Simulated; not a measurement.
Elements on the sites of an ideal zinc blende lattice, at a guessed lattice constant:

```yaml
crystal:
  lattice:
    - [2.60039, 2.60039, 5.20077]
    - [-2.60039, -2.60039, 5.20077]
    - [7.80116, -5.20077, 2.60039]
  atoms:
    - { symbol: B, position: [0.20000, 0.00000, 0.60000] }
    - { symbol: B, position: [0.60000, 0.00000, 0.80000] }
    - { symbol: B, position: [0.40000, 0.00000, 0.20000] }
    - { symbol: B, position: [0.90000, 0.50000, 0.20000] }
    - { symbol: Al, position: [0.10000, 0.50000, 0.80000] }
    - { symbol: P, position: [0.57500, 0.87500, 0.60000] }
    - { symbol: P, position: [0.47500, 0.37500, 0.80000] }
    - { symbol: P, position: [0.97500, 0.87500, 0.80000] }
    - { symbol: P, position: [0.37500, 0.87500, 0.00000] }
    - { symbol: P, position: [0.77500, 0.87500, 0.20000] }
    - { symbol: P, position: [0.67500, 0.37500, 0.40000] }
    - { symbol: P, position: [0.17500, 0.87500, 0.40000] }
    - { symbol: P, position: [0.07500, 0.37500, 0.60000] }
    - { symbol: P, position: [0.87500, 0.37500, 0.00000] }
    - { symbol: P, position: [0.27500, 0.37500, 0.20000] }
    - { symbol: Tl, position: [0.00000, 0.00000, 0.00000] }
    - { symbol: Tl, position: [0.30000, 0.50000, 0.40000] }
    - { symbol: Tl, position: [0.80000, 0.00000, 0.40000] }
    - { symbol: Tl, position: [0.70000, 0.50000, 0.60000] }
    - { symbol: Tl, position: [0.50000, 0.50000, 0.00000] }
```

Cell and atoms were relaxed without symmetry on coarser meshes and computed once more. The calculation used DFT r2SCAN, scalar-relativistic, plane waves, PAW.

Settings: cutoff 500 eV, Γ-centred mesh 5×6×4 on the computed 20-atom cell, Gaussian smearing of 0.02 eV; no spin polarisation.

The relaxation ran on 2×2×2 (shifted) k points with a smearing of 0.1 eV, from sites shaken by 0.02 Å.

What does the relaxation give?

A volume of 19.31 Å³/atom and a gap on the mesh of 0.34 eV. It lies 0.10 eV/atom above the elements' standard states (static lattices, no corrections for gases). The atoms leave their sites by 0.30 Å (root mean square) and 0.51 Å at most, and the cell stretches by up to 2.5 % at fixed volume.

```
B Al P Tl
1.0
     2.65004    2.65001    5.47861
    -2.68389   -2.68471    5.51288
     7.91092   -5.26188    2.73983
B Al P Tl
4 1 10 5
Direct
  0.19792 0.00720 0.60293
  0.58876 0.00525 0.80715
  0.40175 0.99932 0.20179
  0.90402 0.48933 0.19060
  0.10633 0.50161 0.79771
  0.51274 0.90444 0.64648
  0.48000 0.32249 0.79804
  0.96526 0.88599 0.75568
  0.41225 0.91061 0.00561
  0.75146 0.83599 0.19929
  0.71184 0.39031 0.35405
  0.21941 0.91444 0.40201
  0.09272 0.32298 0.61768
  0.89213 0.40464 0.01521
  0.23519 0.34354 0.20197
  0.00255 0.99914 0.98983
  0.28832 0.51008 0.39937
  0.79825 0.99222 0.41024
  0.70060 0.50088 0.59202
  0.49282 0.50454 0.00590
```

The final mesh leaves forces up to 0.24 eV/Å and stresses up to 0.6 GPa: the relaxation ran on a coarser mesh, so the cell's shape, its bonds and its energy belong partly to that mesh.

Spin-orbit coupling is left out, which matters for the bands of heavy elements. An odd mesh misses points on the zone edge, so a gap read on it can be too wide.

Cost: 2 runs of about 7.9 core-minutes in all (earlier runs that led there not counted), on Intel Xeon 6975P-C (Granite Rapids) (shared hosts).